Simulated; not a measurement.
CuTe (zincblende structure)

The computed numbers are results of PBE, scalar-relativistic (collinear spin) in a plane-wave PAW code at 420 eV, 10×10×10 k-mesh, Gaussian smearing of 0.05 eV; PAW files: the program's generated set soft_2.

Space group F-43m (No. 216). a = 5.896 Å, b = 5.896 Å, c = 5.896 Å, α = 90.00°, β = 90.00°, γ = 90.00°
| atom | site | symmetry | x | y | z |
| --- | --- | --- | --- | --- | --- |
| Cu | 4a | -43m | 0.0000 | 0.0000 | 0.0000 |
| Te | 4d | -43m | 0.2500 | 0.2500 | 0.7500 |

The start was a prototype's sites filled with these elements. The Crystallography Open Database lists the compound in space group Pmmn, so this is a trial structure.

Magnetic state: non-magnetic, site spin moments none.

The cell above was scaled in volume, its shape and atoms being fixed by the lattice's symmetry. Energies are counted from the cell above.

```json
{"V (Å³/atom)": "24.206", "ΔE (meV/atom)": "15.13", "P from the stress (GPa)": "3.64"}
{"V (Å³/atom)": "24.590", "ΔE (meV/atom)": "7.75", "P from the stress (GPa)": "2.53"}
{"V (Å³/atom)": "25.102", "ΔE (meV/atom)": "1.86", "P from the stress (GPa)": "1.19"}
{"V (Å³/atom)": "25.614", "ΔE (meV/atom)": "0.00", "P from the stress (GPa)": "0.00"}
{"V (Å³/atom)": "26.127", "ΔE (meV/atom)": "1.74", "P from the stress (GPa)": "-1.06"}
{"V (Å³/atom)": "26.639", "ΔE (meV/atom)": "6.67", "P from the stress (GPa)": "-2.00"}
{"V (Å³/atom)": "27.407", "ΔE (meV/atom)": "19.27", "P from the stress (GPa)": "-3.21"}
{"V (Å³/atom)": "28.176", "ΔE (meV/atom)": "37.20", "P from the stress (GPa)": "-4.23"}
```

Do the energies and the pressures agree? Compare −ΔE/ΔV between neighbouring points (1 meV/Å³ = 0.1602 GPa) with the mean of their pressures.

```
interval (Å³/atom)  −ΔE/ΔV (GPa)  mean P (GPa)
    24.21 to 24.59           3.1           3.1
    24.59 to 25.10           1.8           1.9
    25.10 to 25.61           0.6           0.6
    25.61 to 26.13          -0.5          -0.5
    26.13 to 26.64          -1.5          -1.5
    26.64 to 27.41          -2.6          -2.6
    27.41 to 28.18          -3.7          -3.7
```
They differ by 0.02 GPa at most.

What do the two routes give for V0, B0 and B0′?

A third-order Birch–Murnaghan fit of the energies: V0 = 25.61 Å³/atom, B0 = 56 GPa, B0′ = 4.9. A polynomial of P in ln V, with B = −dP/d ln V at P = 0: V0 = 25.61 Å³/atom, B0 = 56 GPa, B0′ = 4.9.

B0·V0 = 56.1 GPa × 25.61 Å³ = 8.97 eV/atom sets the scale: near the minimum ΔE ≈ ½ B0 V0 x², with x = V/V0 − 1, and a pressure of 0.6 GPa squeezes the volume by about 1 %. At the ends of the curve: x = −5.5 % predicts 13.5 meV/atom and the run gives 15.1; x = +10.0 % predicts 44.9 meV/atom and the run gives 37.2. The lopsidedness is anharmonic: atoms resist being pushed together more than being pulled apart.

For elements this heavy, spin–orbit coupling would shift levels and gaps; it isn't included here. The run is a metal.

Cost: 8 of the runs behind this (inputs of 2 atoms) took 6.2 to 26 s of wall time each (median 7.2 s), on 2 threads of Arm Neoverse V2. Launch command: `dft run input.yaml --threads 2 --pin off --max-ram 2662MiB --backend cpu --events-out ev --progress --plain --runs-dir out`. The hosts were shared, so the times are rough. The program was a development build.
